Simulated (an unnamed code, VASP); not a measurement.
# MgTe: VASP beside the unnamed code

```
CELL_PARAMETERS angstrom
4.23338 0.00000 0.00000
-2.11669 3.66622 0.00000
0.00000 0.00000 6.89881
ATOMIC_POSITIONS crystal
Mg 0.00000 0.00000 0.00000
Mg 0.00000 0.00000 0.50000
Te 0.33333 0.66667 0.25000
Te 0.66667 0.33333 0.75000
```

Change from the starting cell: hydrostatic strain +0.6%.

Alike in both runs: task single point; functional r2SCAN; k mesh 12 × 12 × 4; no spin polarisation.

```csv
,VASP,unnamed code
version,VASP 6.6.1,unnamed code
potentials or method,"VASP PAW PBE potentials, release 64 (Mg, Te)","plane waves, PAW"
plane-wave cutoff (eV),520,500
occupations,"gaussian, width 0.01 eV",fixed
valence electrons in the cell,16,52
```

|  | VASP | unnamed code | unnamed code less VASP |
| --- | --- | --- | --- |
| gap on the k mesh at the Fermi level (eV) | 1.36 | 1.40 | +0.040 |
| pressure (GPa) | -1.0 | -0.8 | +0.14 |

The two sets of potentials don't hold the same shells in valence.

Caveats: the PAW data sets were made with another functional, which shifts forces and pressure a little (VASP); spin-orbit coupling is left out, which moves the levels of the heavy elements. A k mesh can miss the band edges.

How long it took:

|  | VASP | unnamed code |
| --- | --- | --- |
| wall time | not given | 14 s |
| run on | 1 core | 4 threads |
| processor | Intel Xeon 6975P-C (Granite Rapids) | not recorded |
| launch command | `mpirun -np 1 vasp_std > vasp.out` | `dft run input.yaml --threads 4 --pin off --max-ram 3686MiB --backend cpu --events-out ev --progress --plain --runs-dir out` |

Each run was timed once on a shared host, so it is rough. A run may also have computed things that aren't shown. The unnamed code was a development build.
